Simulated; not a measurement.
**ThAs2 (UAs2 type): a single-point run**

Aim: a sound single-point run of ThAs2 (UAs2 type). The structure is shown as the input types it.

Method: DFT PBE, scalar-relativistic, plane waves, PAW.

2 further runs of the same task are left out: 2 that didn't finish.

## Step 1: The starting structure

Symmetry: P4/nmm, No. 129, tetragonal system. The conventional cell has a = 4.128 Å, b = 4.128 Å, c = 8.527 Å, α = 90.00°, β = 90.00°, γ = 90.00°. Th (site symmetry 4mm) is surrounded by 9 As at 3.00 to 3.16 Å. Around As (site symmetry 4mm) lie 5 Th at 3.00 to 3.06 Å. As (site symmetry -4m2) has 4 As at 2.92 Å and 4 Th at 3.16 Å as nearest neighbours.

Structure file:

```cif
data_structure
_symmetry_space_group_name_H-M 'P4/nmm:1'
_symmetry_Int_Tables_number 129
_cell_length_a 4.1277
_cell_length_b 4.1277
_cell_length_c 8.5272
_cell_angle_alpha 90.000
_cell_angle_beta 90.000
_cell_angle_gamma 90.000
_cell_volume 145.29
loop_
_atom_site_label
_atom_site_type_symbol
_atom_site_symmetry_multiplicity
_atom_site_Wyckoff_symbol
_atom_site_fract_x
_atom_site_fract_y
_atom_site_fract_z
_atom_site_occupancy
Th1 Th 2 c 0.50000 0.00000 0.28088 1
As1 As 2 c 0.50000 0.00000 0.63941 1
As2 As 2 a 0.00000 0.00000 0.00000 1
```

## Step 2: Running it

File input.yaml:

```yaml
crystal:
  lattice:
    - [4.12770442, 0.0, 0.0]
    - [0.0, 4.12770442, 0.0]
    - [0.0, 0.0, 8.5272156662]
  atoms:
    - { symbol: Th, position: [0.5, 0.0, 0.2808798156] }
    - { symbol: Th, position: [0.0, 0.5, 0.7191201844] }
    - { symbol: As, position: [0.5, 0.0, 0.6394140328] }
    - { symbol: As, position: [0.0, 0.5, 0.3605859672] }
    - { symbol: As, position: [0.0, 0.0, 0.0] }
    - { symbol: As, position: [0.5, 0.5, 0.0] }
basis:
  ecutwfc: 420
  ecutrho_ratio: 4
kpoints:
  mp_grid: { grid: [1, 1, 1] }
hamiltonian:
  xc: pbe
scf:
  occupations: { method: gaussian, width: 0.05 }
  max_iter: 75
output:
  forces: true
  stress: true
```

Launch:

```sh
$ dft run input.yaml --threads 4 --pin off --max-ram 8192MiB --backend cpu --events-out ev --progress --plain --runs-dir out
```

What happens when this is run?

This run ends as converged. Convergence says nothing about whether the input makes sense.

Look at the input: kpoints.mp_grid.grid is [1, 1, 1]. Band dispersion is ignored when only one k-point is used.

Run again and compare: set kpoints.mp_grid.grid to [8, 8, 4].

Timing: of two timed runs behind this (inputs of 6 atoms), the shorter needed 0.45 s of wall time and the longer 26 s, on 4 threads of Intel Xeon Platinum 8488C (Sapphire Rapids). For example: PBE single point, 26 s. The hosts were shared, and the program was a development build.
